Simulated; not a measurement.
Computed with an electronic-structure code (plane waves, PAW, 500 eV cutoff): r²SCAN, scalar-relativistic, no spin polarisation, Γ-centred 12×12×12 mesh, 0.05 eV Gaussian smearing; PAW files: the program's generated set soft_2.

A crystal of composition XN, relaxed at this level of theory, gives this pattern between 10° and 80°.

Cu Kα1 powder pattern (kinematic, no thermal factors).
| 2θ (°) | relative intensity |
| --- | --- |
| 29.91 | 100 |
| 34.68 | 66 |
| 49.86 | 48 |
| 59.24 | 48 |
| 62.16 | 17 |
| 73.18 | 8 |

Task: Which lattice and cell does the pattern come from?

Result: Cubic, space group Fm-3m (No. 225), a = 5.169 Å, b = 5.169 Å, c = 5.169 Å, α = 90.00°, β = 90.00°, γ = 90.00°. The line positions fix the lattice at most, not the space group, and lines under 1 % of the strongest aren't listed; this is the group of the computed cell.

The calculation on XN, where X is one element, gave:

```json
{"Band gap": "zero (metallic)", "Density of states at the Fermi level": "0.54 states/(eV·atom)", "Bader charges": "X 1.94; N -1.94 e", "f electrons (orthogonalised atomic orbitals)": "X 0.64", "Formation energy from the elements (0 K, uncorrected)": "-1.72 eV/atom", "Bulk modulus (Birch–Murnaghan)": "186 GPa", "Pressure derivative B0′": "4.2"}
```

Sites: X on 4b, N on 4a.

Task: Which element is X?
A. Ra
B. Th
C. Pa
D. Ac

Result: B. X is Th, so the compound is ThN.

The start was a prototype's sites filled with these elements; the Crystallography Open Database holds the compound in this structure.

Spin–orbit coupling, which matters for such heavy elements, is left out. The cell is a metal with an odd number of electrons, and spin polarisation wasn't tried.

Run times: 6 of the runs behind this (r2SCAN single point; inputs of 2 atoms) took 4.8 to 22 s of wall time each (median 5.6 s), on 2 threads (processor not recorded). Launch command: `dft run input.yaml --threads 2 --pin off --max-ram 2662MiB --backend cpu --events-out ev --progress --plain --runs-dir out`. The program was a development build.
